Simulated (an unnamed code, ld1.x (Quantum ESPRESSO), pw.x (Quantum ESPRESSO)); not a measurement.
**Equation-of-state test of one RRKJ potential (Cu)**

ld1.x (Quantum ESPRESSO) 7.5 input, shortened:

```
&input
   title='Cu', zed=29., rel=1, dft='PBESOL', iswitch=3,
   config='[Ar] 3d9 4s2 4p0'
 /
 &inputp
   pseudotype=2, tm=.false., rho0=0.02, lloc=0,
   nlcc=.true., new_core_ps=.true., rcore=0.85
 /
3
4P  2  1   0.00   0.00  2.82  2.82  0.0
3D  3  2   9.00   0.00  1.60  1.60  0.0
4S  1  0   2.00   0.00  2.16  2.16  0.0
 &test
   configts(1)='3d9 4s2 4p0'
 /
```

Atomic tests: cutoffs needed: 90 Ry and 120 Ry (the cutoffs (Ry, on a coarse ladder) from which the occupation-weighted sum of valence levels, in a spherical-Bessel basis at the reference potential, stays within 10 and 1 mRy of its value at 400 Ry); ghost test: no extra level below or beside the all-electron valence levels (p, d, s, f tested) (spherical-Bessel basis up to 400 Ry, 20 bohr box); configuration tests: 2 of 7 tests not solved or not reliable.

Crystal test: sc Cu in pw.x 7.5, no spin, 14³ k-points, Fermi–Dirac smearing 0.01 Ry, cutoffs 145/580 Ry. The reference is all-electron LAPW (unnamed code) with the same functional, mesh and smearing; V0 and B0 come from Birch–Murnaghan fits to the pressures at five volumes. Errors are pseudo minus all-electron; Δ is the rms difference of the E(V) curves that follow from these fits, minima aligned, over ±6 % about the mean V0. Mesh and smearing are coarse, so the numbers serve the comparison and aren't converged zero-temperature values; the lattice is a test structure that the element need not adopt.

```
V (Å³/atom)  P all-electron (GPa)  P pseudo (GPa)
     12.499                  7.05           12.06
     12.828                  3.21            7.65
     13.157                 -0.11            3.83
     13.486                 -2.96            0.53
     13.815                 -5.42           -2.31
```

All-electron: a0 = 2.360 Å (V0 = 13.15 Å³/atom), B0 = 123.4 GPa.

Pseudopotential: mean pressure error (GPa): +4.00; a0 (Å): 2.384; a0 error (%): +1.00; B0 error (%): -0.6; Δ (meV/atom): 10.8. The largest radius (2.82 bohr) exceeds half the bond length (2.23 bohr), so the spheres overlap, which is one possible source of error among others. This is a poor potential for the solid. Atomic configuration tests: 2 of 7 tests not solved or not reliable.

Problem. At the middle volume, how do free energy and pressure move when the wave cutoff is lowered (ecutrho kept at four times it)?

Solution.

```csv
cutoff (Ry),shift of F (meV/atom),shift of P (GPa)
65,+785.2,-104.35
87,+109.9,-3.86
116,+9.0,+0.34
```

Input at the middle volume:

```
&control
  calculation='scf', prefix='x', pseudo_dir='./', outdir='./tmp', tstress=.true., disk_io='none'
/
&system
  ibrav=0, nat=1, ntyp=1, ecutwfc=145, ecutrho=580, nbnd=13,
  occupations='smearing', smearing='fd', degauss=0.01
/
&electrons
  conv_thr=1e-09, mixing_beta=0.4, electron_maxstep=70
/
ATOMIC_SPECIES
Cu 1.0 Cu.UPF
CELL_PARAMETERS angstrom
  2.36076247 0.00000000 0.00000000
  0.00000000 2.36076247 0.00000000
  0.00000000 0.00000000 2.36076247
ATOMIC_POSITIONS crystal
Cu 0.0000 0.0000 0.0000
K_POINTS automatic
14 14 14 0 0 0
```

```bash
pw.x < Cu.scf.in > Cu.scf.out
```

Lines of the output:

```
Message from routine setup:
     using ibrav=0 with symmetry is DISCOURAGED, use correct ibrav instead
     lattice parameter (alat)  =       4.4612  a.u.
     unit-cell volume          =      88.7878 (a.u.)^3
     number of electrons       =        11.00
     number of Kohn-Sham states=           13
     kinetic-energy cutoff     =     145.0000  Ry
     charge density cutoff     =     580.0000  Ry
     scf convergence threshold =      1.0E-09
     Exchange-correlation= PBESOL
     number of k points=   120  Fermi-Dirac smearing, width (Ry)=  0.0100
     iteration #  1     ecut=   145.00 Ry     beta= 0.40
     total energy              =    -116.49361659 Ry
     estimated scf accuracy    <       0.04873411 Ry
     iteration #  2     ecut=   145.00 Ry     beta= 0.40
     total energy              =    -116.50601967 Ry
     estimated scf accuracy    <       0.00350256 Ry
     iteration #  3     ecut=   145.00 Ry     beta= 0.40
     total energy              =    -116.50669097 Ry
     estimated scf accuracy    <       0.00012083 Ry
     iteration #  4     ecut=   145.00 Ry     beta= 0.40
     total energy              =    -116.50669699 Ry
     estimated scf accuracy    <       0.00000945 Ry
     iteration #  5     ecut=   145.00 Ry     beta= 0.40
     total energy              =    -116.50669879 Ry
     estimated scf accuracy    <       0.00000008 Ry
     iteration #  6     ecut=   145.00 Ry     beta= 0.40
     total energy              =    -116.50669880 Ry
     estimated scf accuracy    <       0.00000002 Ry
     iteration #  7     ecut=   145.00 Ry     beta= 0.40
     total energy              =    -116.50669880 Ry
     estimated scf accuracy    <          3.3E-09 Ry
     iteration #  8     ecut=   145.00 Ry     beta= 0.40
     the Fermi energy is    11.3183 ev
!    total energy              =    -116.50669881 Ry
     estimated scf accuracy    <          6.4E-11 Ry
     smearing contrib. (-TS)   =      -0.00134973 Ry
     The total energy is F=E-TS. E is the sum of the following terms:
     one-electron contribution =     -20.77098020 Ry
     hartree contribution      =      25.66457712 Ry
     xc contribution           =     -44.44354897 Ry
     ewald contribution        =     -76.95539703 Ry
     convergence has been achieved in   8 iterations
          total   stress  (Ry/bohr**3)                   (kbar)     P=       38.26
     Message from routine punch:
     Nothing written, as per user request (disk_io='none')
```

The run at the middle volume (120 k-points, 8 iterations) took about 40 s on one core of a shared host (Neoverse-V1, 32 threads, 247 GiB, load 16).
